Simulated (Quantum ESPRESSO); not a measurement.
## PtS under changes of volume

One of the cells (18.982 Å³/atom); the others are scaled copies at fixed shape and fractional positions:

```
CELL_PARAMETERS angstrom
0.00000 2.66755 2.66755
2.66755 0.00000 2.66755
2.66755 2.66755 0.00000
ATOMIC_POSITIONS crystal
Pt 0.50000 0.50000 0.50000
S 0.00000 0.00000 0.00000
```

The cell comes from a database or a generator and needn't be the stable form of this composition.

```yaml
Program: Quantum ESPRESSO 7.5
Functional: PBE
Potentials_or_basis: SSSP 1.3 efficiency PBE
Cutoff: 748 eV
Density_cutoff: 5987 eV
k_mesh: 9 × 9 × 9
Occupations: fermi-dirac, width 0.05 eV
Spin: no spin polarisation
```

| volume (Å³/atom) | energy over the lowest point (meV/atom) | pressure (GPa) |
| --- | --- | --- |
| 17.843 | 0.00 | -12.0 |
| 18.223 | 30.38 | -13.7 |
| 18.602 | 64.49 | -15.1 |
| 18.982 | ? | ? |
| 19.361 | 141.81 | -17.4 |
| 19.741 | 184.12 | -18.3 |
| 20.121 | 228.36 | -19.1 |

**Question.** What does the run at 18.982 Å³/atom give?

**Answer.** Energy over the lowest point 101.80 meV/atom; pressure -16.4 GPa.

Worked out: A Birch-Murnaghan fit of order 3 (a polynomial in V^(-2/3)) to the other rows has no minimum within the range. It gives 101.84 meV/atom at 18.982 Å³/atom, against the run's 101.80, and -dE/dV = -16.4 GPa, against -16.4.

Energies are extrapolated to zero smearing.

Cost: 6 timed runs behind this (PBE single point; inputs of 2 atoms) took 27 to 29 s of wall time each (median 28 s), on one thread of Arm Neoverse V1. Launch command: `OMP_NUM_THREADS=1 pw.x -in pw.in > pw.out`. The hosts were shared with other jobs.
